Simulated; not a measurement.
Structure: a free-standing GaSe-type monolayer of BSe, at its r2SCAN minimum. The sheet's in-plane cell has a = 3.243 Å, b = 3.243 Å (γ = 120.0°), and its outermost atoms lie 3.58 Å apart along the normal. B has 1 B at 1.71 Å and 3 Se at 2.09 Å; Se has 3 B at 2.09 Å.

```cif
data_structure
_symmetry_space_group_name_H-M 'P 1'
_symmetry_Int_Tables_number 1
_cell_length_a 3.2431
_cell_length_b 3.2431
_cell_length_c 30.5101
_cell_angle_alpha 90.000
_cell_angle_beta 90.000
_cell_angle_gamma 120.000
_cell_volume 277.90
loop_
_atom_site_label
_atom_site_type_symbol
_atom_site_fract_x
_atom_site_fract_y
_atom_site_fract_z
_atom_site_occupancy
B1 B 0.33333 0.66667 0.38857 1
B2 B 0.33333 0.66667 0.33250 1
Se1 Se 0.66667 0.33333 0.41924 1
Se2 Se 0.66667 0.33333 0.30183 1
```
Periodic in the plane only; c spans the vacuum.

5 runs of the program on this cell differ in the functional (and in the settings that go with it). Levels are in eV from each run's valence top; v1 is the last filled band, c1 the first empty one.

Run A, mean stress -3.3 N/m (compression positive):
```tsv
point	v2	v1	c1	c2
Γ	0.00	0.00	3.82	3.82
M	-2.12	-1.37	2.58	3.21
K	-2.91	-1.01	2.65	5.76
```

Run B, mean stress -0.9 N/m (compression positive):
```tsv
point	v2	v1	c1	c2
Γ	0.00	0.00	4.81	4.81
M	-2.33	-1.65	3.48	4.12
K	-3.27	-1.25	3.54	6.75
```

Run C, mean stress -1.0 N/m (compression positive):
```tsv
point	v2	v1	c1	c2
Γ	0.00	0.00	5.52	5.52
M	-2.35	-1.68	4.19	4.83
K	-3.32	-1.28	4.24	7.48
```

Run D, mean stress +0.8 N/m (compression positive):
```tsv
point	v2	v1	c1	c2
Γ	0.00	0.00	3.85	3.85
M	-2.13	-1.41	2.66	3.24
K	-2.92	-1.05	2.75	5.76
```

Run E, mean stress 0.0 N/m (compression positive):
```tsv
point	v2	v1	c1	c2
Γ	0.00	0.00	4.12	4.12
M	-2.23	-1.51	2.99	3.60
K	-3.04	-1.14	3.05	6.18
```

**Question.** Match the runs to LDA, PBE, r2SCAN, HSE06, PBE0.

**Answer.** A is LDA, B is HSE06, C is PBE0, D is PBE, E is r2SCAN. In order of the gap: LDA 2.58, PBE 2.66, r2SCAN 2.99, HSE06 3.48, PBE0 4.18 eV. The stress vanishes for r2SCAN, which relaxed the cell.

Values at 0 K without nuclear motion; spin polarisation is off, and the phase may be a hypothetical one.

Spin-orbit coupling is left out.

The stress of a hybrid is loosely converged in these runs.

The meshes of the hybrids are coarse, so their gaps aren't converged to the digits shown.

Wall-clock times with 4 atoms in the input: LDA single point, 6 s on 2 threads; PBE band structure, 7.8 s on 2 threads; r2SCAN single point, 12 s on 2 threads; PBE0 single point, 24 s on one NVIDIA H100 GPU, with 2 threads; PBE relaxation, 26 s on one NVIDIA H100 GPU, with 2 threads; r2SCAN relaxation, 29 s on one NVIDIA H100 GPU, with 2 threads; HSE06 single point, 33 s on one NVIDIA H100 GPU, with 2 threads. They ran on 2 threads of AMD EPYC 7R13 (Zen 3), plus one NVIDIA H100 GPU for 4 of the runs. The times give a sense of scale, and aren't a controlled comparison. The hosts were shared, so the times are rough. The program was a development build.
